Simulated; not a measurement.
# HPt (element-swapped structure): how the settings move a single-point run

Question: which choices in the input matter for HPt (element-swapped structure)?

Program: an electronic-structure code. Level of theory: reference: DFT PBE, plane waves, PAW, scalar-relativistic, no spin polarisation. These are calculated values, not measurements.

**1. The starting structure**

It takes space group Fm-3m (No. 225, cubic). The conventional cell has a = 4.121 Å, b = 4.121 Å, c = 4.121 Å, α = 90.00°, β = 90.00°, γ = 90.00°. H (site symmetry m-3m) is surrounded by 6 Pt at 2.06 Å. Pt (site symmetry m-3m) is surrounded by 6 H at 2.06 Å.

As a file:

```
CELL_PARAMETERS angstrom
0.00000 2.06051 2.06051
2.06051 0.00000 2.06051
2.06051 2.06051 0.00000
ATOMIC_POSITIONS crystal
H 0.00000 0.00000 0.00000
Pt 0.50000 0.50000 0.50000
```

**2. Reference**

File input.yaml:

```yaml
crystal:
  lattice:
    - [0.0, 2.060513, 2.060513]
    - [2.060513, 0.0, 2.060513]
    - [2.060513, 2.060513, 0.0]
  atoms:
    - { symbol: H, position: [0.0, 0.0, 0.0] }
    - { symbol: Pt, position: [0.5, 0.5, 0.5] }
  symmetry: { tolerance: 0.0003 }
kpoints:
  mp_grid: { grid: [7, 7, 7], shift: [0, 0, 0] }
magnetization:
  spin_polarized: false
scf:
  occupations: { method: gaussian, width: 0.0784 }
hamiltonian:
  pseudopotentials: { kind: paw }
  xc: pbe
basis:
  ecutwfc: 420
output:
  forces: true
  stress: true
  eigenvalues: true
```

Launch:

```bash
dft run input.yaml --threads 1 --pin off --max-ram 2560MiB --backend cpu --events-out ev --progress --plain --runs-dir out
```

The log of the run, cut to the lines that bear on the results:

```text
Warning: RAYON_NUM_THREADS=1 ignored (pool sized by the plan → 1); use --threads N
[...]
Pseudopotentials: kind: paw
Pseudopotential: H, paw, valence charge 1, recommended cutoff 420 eV (normal), H.paw
Pseudopotential: Pt, paw, valence charge 18, recommended cutoff 420 eV (normal), Pt.paw
Functional definition: PBE
[...]
Crystal: 2 atoms, lattice volume = 17.497 Å³
Basis set: ecut = 420 eV, 331 PW (Γ), exchange–correlation on 40×40×40 points (8 copies of the dense FFT grid, shifted against one another)
Bands: 14, of which v1, the nominal top of the filled ones, is band 10 counted from 1 (9 counted from 0)
Symmetry: 48 space group operations
Space group: Fm-3m (ITA 225), of the structure as read, at distance tolerance 7.8e-4 Å
k-points: 20 of 343
[...]
SCF iter   1: F=—  HF=-12538.333818 eV  |F-HF|=—  |Δ(HF+E_count)|=         —  Δρ=6.91e-3  dr2=9.13e-3  ethr=1.77e-3  ⟨swp⟩=5.0  Hψ=1475  notcnv=0
[...]
SCF iter   6: F=-12538.332687 eV  HF=-12538.332687 eV  |F-HF|=8.55e-11  |Δ(HF+E_count)|=   2.83e-9  Δρ=1.47e-6  dr2=7.48e-11  ethr=3.46e-11  ⟨swp⟩=2.2  Hψ=929  notcnv=0
[...]
SCF converged after 6 iterations
Free energy (F): -12538.332687 eV
[...]
E sigma→0 (E₀):  -12538.331597 eV
Entropy (-TS):   -0.002179 eV (-1.089 meV/atom)
Fermi energy:    20.983757 eV
[...]
--- Forces (eV/Å), atoms counted from 1 ---
  atom   1  H     -0.00000000     0.00000000     0.00000000
  atom   2  Pt     0.00000000    -0.00000000     0.00000000
[...]
--- Stress (GPa, compression-positive) ---
       13.701448      -0.000000       0.000000
        0.000000      13.701448       0.000000
       -0.000000       0.000000      13.701448
  P = ⅓ Tr σ = 13.7014 GPa (137.014 kbar)
--- Band table (eV; the first three rows and the last of 20) ---
  k-point 0: bands = ["-77.0546", "-31.2102", "-31.2102", "-31.2102", "8.7439", "17.4928", "17.4928", "17.4928", "19.0838", "19.0838", "30.3379", "34.9288", "36.4127", "36.4127"]
[...]
```

Run time: 0.5 s. Hardware: 1 thread of an x86-64 CPU, shared host; peak memory 0.29 GiB.

**3. Variant: lower_state_search light, xc lda**

input.yaml, as its differences from that of step 2:

```diff
@@ -15,5 +15,6 @@
   occupations: { method: gaussian, width: 0.0784 }
+  lower_state_search: light
 hamiltonian:
   pseudopotentials: { kind: paw }
-  xc: pbe
+  xc: lda
 basis:
```

Launch:

```bash
dft run input.yaml --threads 1 --pin off --max-ram 2560MiB --backend cpu --events-out ev --progress --plain --runs-dir out
```

The log of the run, cut to the lines that bear on the results:

```text
Warning: RAYON_NUM_THREADS=1 ignored (pool sized by the plan → 1); use --threads N
[...]
[... 3 set-up lines as earlier in the session ...]
Functional definition: SPW92
[...]
Crystal: 2 atoms, lattice volume = 17.497 Å³
Basis set: ecut = 420 eV, 331 PW (Γ)
Bands: 14, of which v1, the nominal top of the filled ones, is band 10 counted from 1 (9 counted from 0)
[... 2 set-up lines as earlier in the session ...]
k-points: 20 of 343
[...]
SCF iter   1: F=—  HF=-12260.267041 eV  |F-HF|=—  |Δ(HF+E_count)|=         —  Δρ=1.11e-2  dr2=1.91e-2  ethr=1.77e-3  ⟨swp⟩=5.0  Hψ=1497  notcnv=0
[...]
SCF iter   6: F=-12260.260426 eV  HF=-12260.260426 eV  |F-HF|=2.82e-10  |Δ(HF+E_count)|=   9.35e-9  Δρ=2.83e-6  dr2=5.19e-10  ethr=1.23e-10  ⟨swp⟩=3.0  Hψ=983  notcnv=0
[...]
SCF converged after 6 iterations
Free energy (F): -12260.260426 eV
[...]
E sigma→0 (E₀):  -12260.259328 eV
Entropy (-TS):   -0.002195 eV (-1.098 meV/atom)
Fermi energy:    20.657012 eV
[...]
--- Forces (eV/Å), atoms counted from 1 ---
  atom   1  H     -0.00000000     0.00000000     0.00000000
  atom   2  Pt     0.00000000     0.00000000     0.00000000
[...]
--- Stress (GPa, compression-positive) ---
        0.282407      -0.000000      -0.000000
        0.000000       0.282407      -0.000000
       -0.000000       0.000000       0.282407
  P = ⅓ Tr σ = 0.2824 GPa (2.824 kbar)
--- Band table (eV; the first three rows and the last of 20) ---
  k-point 0: bands = ["-77.5072", "-31.5498", "-31.5498", "-31.5498", "8.4094", "17.1526", "17.1526", "17.1526", "18.7374", "18.7374", "30.2221", "34.6001", "36.0624", "36.0624"]
[...]
```

Wall time 0.54 s (1 thread of an x86-64 CPU, shared host); peak memory 0.29 GiB.

Total energies don't compare across a change of functional; the pressure goes from 13.7 to 0.3 GPa. The search for lower states changed too.

**4. Changed: mp_grid.grid [5, 5, 5]**

input.yaml, as its differences from that of step 2:

```diff
@@ -10,3 +10,3 @@
 kpoints:
-  mp_grid: { grid: [7, 7, 7], shift: [0, 0, 0] }
+  mp_grid: { grid: [5, 5, 5], shift: [0, 0, 0] }
 magnetization:
```

Launch:

```bash
dft run input.yaml --threads 1 --pin off --max-ram 2560MiB --backend cpu --events-out ev --progress --plain --runs-dir out
```

The log of the run, cut to the lines that bear on the results:

```text
Warning: RAYON_NUM_THREADS=1 ignored (pool sized by the plan → 1); use --threads N
[...]
[... 4 set-up lines as earlier in the session ...]
[...]
Crystal: 2 atoms, lattice volume = 17.497 Å³
Basis set: ecut = 420 eV, 331 PW (Γ), exchange–correlation on 40×40×40 points (8 copies of the dense FFT grid, shifted against one another)
Bands: 14, of which v1, the nominal top of the filled ones, is band 10 counted from 1 (9 counted from 0)
[... 2 set-up lines as earlier in the session ...]
k-points: 10 of 125
[...]
SCF iter   1: F=—  HF=-12538.380760 eV  |F-HF|=—  |Δ(HF+E_count)|=         —  Δρ=7.00e-3  dr2=8.81e-3  ethr=1.77e-3  ⟨swp⟩=5.0  Hψ=699  notcnv=0
[...]
SCF iter   6: F=-12538.380054 eV  HF=-12538.380054 eV  |F-HF|=5.64e-11  |Δ(HF+E_count)|=   3.97e-9  Δρ=1.64e-6  dr2=1.86e-10  ethr=7.35e-11  ⟨swp⟩=2.3  Hψ=455  notcnv=0
[...]
SCF converged after 6 iterations
Free energy (F): -12538.380054 eV
[...]
E sigma→0 (E₀):  -12538.378197 eV
Entropy (-TS):   -0.003714 eV (-1.857 meV/atom)
Fermi energy:    20.751972 eV
[...]
--- Forces (eV/Å), atoms counted from 1 ---
  atom   1  H     -0.00000000     0.00000000    -0.00000000
  atom   2  Pt     0.00000000    -0.00000000     0.00000000
[...]
--- Stress (GPa, compression-positive) ---
       12.997388       0.000000       0.000000
        0.000000      12.997388      -0.000000
       -0.000000       0.000000      12.997388
  P = ⅓ Tr σ = 12.9974 GPa (129.974 kbar)
--- Band table (eV; the first three rows and the last of 10) ---
  k-point 0: bands = ["-77.0588", "-31.2138", "-31.2138", "-31.2138", "8.7427", "17.4909", "17.4909", "17.4909", "19.0824", "19.0824", "30.3347", "34.9288", "36.4117", "36.4117"]
[...]
```

Wall time 0.6 s (1 thread of an x86-64 CPU, shared host); peak memory 0.29 GiB.

Changing the k-point mesh moves the energy by -23.7 meV/atom, and the pressure goes from 13.7 to 13.0 GPa. Sampling errors of the energy have no fixed sign. These settings are too coarse to quote as the system's properties.

**5. Variant: mp_grid.grid [6, 6, 6]**

input.yaml, as its differences from that of step 2:

```diff
@@ -10,3 +10,3 @@
 kpoints:
-  mp_grid: { grid: [7, 7, 7], shift: [0, 0, 0] }
+  mp_grid: { grid: [6, 6, 6], shift: [0, 0, 0] }
 magnetization:
```

Launch:

```bash
dft run input.yaml --threads 1 --pin off --max-ram 2560MiB --backend cpu --events-out ev --progress --plain --runs-dir out
```

The log of the run, cut to the lines that bear on the results:

```text
Warning: RAYON_NUM_THREADS=1 ignored (pool sized by the plan → 1); use --threads N
[...]
[... 4 set-up lines as earlier in the session ...]
[...]
Crystal: 2 atoms, lattice volume = 17.497 Å³
Basis set: ecut = 420 eV, 331 PW (Γ), exchange–correlation on 40×40×40 points (8 copies of the dense FFT grid, shifted against one another)
Bands: 14, of which v1, the nominal top of the filled ones, is band 10 counted from 1 (9 counted from 0)
[... 2 set-up lines as earlier in the session ...]
k-points: 16 of 216
[...]
SCF iter   1: F=—  HF=-12538.290387 eV  |F-HF|=—  |Δ(HF+E_count)|=         —  Δρ=8.10e-3  dr2=9.16e-3  ethr=1.77e-3  ⟨swp⟩=4.9  Hψ=1143  notcnv=0
[...]
SCF iter   6: F=-12538.289572 eV  HF=-12538.289572 eV  |F-HF|=1.64e-9  |Δ(HF+E_count)|=   3.37e-8  Δρ=4.72e-6  dr2=2.86e-9  ethr=4.15e-10  ⟨swp⟩=2.8  Hψ=772  notcnv=0
[...]
SCF converged after 6 iterations
Free energy (F): -12538.289572 eV
[...]
E sigma→0 (E₀):  -12538.287081 eV
Entropy (-TS):   -0.004981 eV (-2.491 meV/atom)
Fermi energy:    21.330859 eV
[...]
--- Forces (eV/Å), atoms counted from 1 ---
  atom   1  H     -0.00000000    -0.00000000    -0.00000000
  atom   2  Pt     0.00000000    -0.00000000    -0.00000000
[...]
--- Stress (GPa, compression-positive) ---
       14.516889      -0.000000       0.000000
       -0.000000      14.516889      -0.000000
       -0.000000       0.000000      14.516889
  P = ⅓ Tr σ = 14.5169 GPa (145.169 kbar)
--- Band table (eV; the first three rows and the last of 16) ---
  k-point 0: bands = ["-77.0337", "-31.1924", "-31.1924", "-31.1924", "8.7600", "17.4964", "17.4964", "17.4964", "19.0986", "19.0986", "30.3791", "34.9148", "36.4331", "36.4331"]
[...]
```

It took 0.48 s on 1 thread of an x86-64 CPU, shared host; peak memory 0.29 GiB.

Changing the k-point mesh moves the energy by +21.6 meV/atom, and the pressure goes from 13.7 to 14.5 GPa. The energy is not variational in the mesh, so the sign tells nothing. These settings are too coarse to quote as the system's properties.

**6. Variant: lower_state_search light**

input.yaml, as its differences from that of step 2:

```diff
@@ -15,2 +15,3 @@
   occupations: { method: gaussian, width: 0.0784 }
+  lower_state_search: light
 hamiltonian:
```

Launch:

```bash
dft run input.yaml --threads 1 --pin off --max-ram 2560MiB --backend cpu --events-out ev --progress --plain --runs-dir out
```

The log of the run, cut to the lines that bear on the results:

```text
Warning: RAYON_NUM_THREADS=1 ignored (pool sized by the plan → 1); use --threads N
[...]
[... 4 set-up lines as earlier in the session ...]
[...]
Crystal: 2 atoms, lattice volume = 17.497 Å³
Basis set: ecut = 420 eV, 331 PW (Γ), exchange–correlation on 40×40×40 points (8 copies of the dense FFT grid, shifted against one another)
Bands: 14, of which v1, the nominal top of the filled ones, is band 10 counted from 1 (9 counted from 0)
[... 2 set-up lines as earlier in the session ...]
k-points: 20 of 343
[...]
SCF iter   1: F=—  HF=-12538.333818 eV  |F-HF|=—  |Δ(HF+E_count)|=         —  Δρ=6.91e-3  dr2=9.13e-3  ethr=1.77e-3  ⟨swp⟩=5.0  Hψ=1475  notcnv=0
[...]
SCF iter   6: F=-12538.332687 eV  HF=-12538.332687 eV  |F-HF|=8.55e-11  |Δ(HF+E_count)|=   2.83e-9  Δρ=1.47e-6  dr2=7.48e-11  ethr=3.46e-11  ⟨swp⟩=2.2  Hψ=929  notcnv=0
[...]
SCF converged after 6 iterations
Free energy (F): -12538.332687 eV
[...]
E sigma→0 (E₀):  -12538.331597 eV
Entropy (-TS):   -0.002179 eV (-1.089 meV/atom)
Fermi energy:    20.983757 eV
[...]
--- Forces (eV/Å), atoms counted from 1 ---
  atom   1  H     -0.00000000     0.00000000     0.00000000
  atom   2  Pt     0.00000000    -0.00000000     0.00000000
[...]
--- Stress (GPa, compression-positive) ---
       13.701448      -0.000000       0.000000
        0.000000      13.701448       0.000000
       -0.000000       0.000000      13.701448
  P = ⅓ Tr σ = 13.7014 GPa (137.014 kbar)
--- Band table (eV; the first three rows and the last of 20) ---
  k-point 0: bands = ["-77.0546", "-31.2102", "-31.2102", "-31.2102", "8.7439", "17.4928", "17.4928", "17.4928", "19.0838", "19.0838", "30.3379", "34.9288", "36.4127", "36.4127"]
[...]
```

Run time: 0.49 s. Hardware: 1 thread of an x86-64 CPU, shared host; peak memory 0.29 GiB.

The changed input (search for lower states) leaves the energy the same to the digits printed.

**7. Side by side**

| run | ending | energy change | pressure (GPa) | gap (eV) | force (eV/Å) | cycles | time |
| --- | --- | --- | --- | --- | --- | --- | --- |
| reference | converged | 0 | 13.7 | 0.00 | 0.00 | 6 | 0.5 s |
| 1: lower_state_search light, xc lda | converged | not comparable | 0.3 | 0.00 | 0.00 | 6 | 0.54 s |
| 2: mp_grid.grid [5, 5, 5] | converged | -23.7 meV/atom | 13.0 | 0.00 | 0.00 | 6 | 0.6 s |
| 3: mp_grid.grid [6, 6, 6] | converged | +21.6 meV/atom | 14.5 | 0.00 | 0.00 | 6 | 0.48 s |
| 4: lower_state_search light | converged | 0.0 meV/atom | 13.7 | 0.00 | 0.00 | 6 | 0.49 s |

Residual by cycle in the longest SCF loop of each run; runs are numbered as in the table. The quantity is the density residual dr2, in eV.

| cycle | reference | run 1 | run 2 | run 3 | run 4 |
| --- | --- | --- | --- | --- | --- |
| 1 | 0.00913 | 0.0191 | 0.00881 | 0.00916 | 0.00913 |
| 2 | 0.00109 | 0.00208 | 0.001 | 0.00128 | 0.00109 |
| 3 | 5.5e-5 | 2.3e-4 | 6.7e-5 | 1.1e-4 | 5.5e-5 |
| 4 | 1.1e-6 | 3.0e-6 | 1.5e-6 | 2.0e-6 | 1.1e-6 |
| 5 | 6.6e-9 | 2.3e-8 | 1.4e-8 | 7.9e-8 | 6.6e-9 |
| 6 | 7.5e-11 | 5.2e-10 | 1.9e-10 | 2.9e-9 | 7.5e-11 |

Of the converged runs whose energies compare with the reference's, «mp_grid.grid [5, 5, 5]» moves the energy most (-23.7 meV/atom) and «lower_state_search light» least (0.0 meV/atom). The structure is not at rest: the sound run finds 14 GPa, so these are no properties of the relaxed crystal. 

The reference has limits of its own: it is run without spin, though an odd electron count or open d shells could carry moments; its mesh is coarse for a cell with so small a gap or none; the structure is made up and not relaxed.
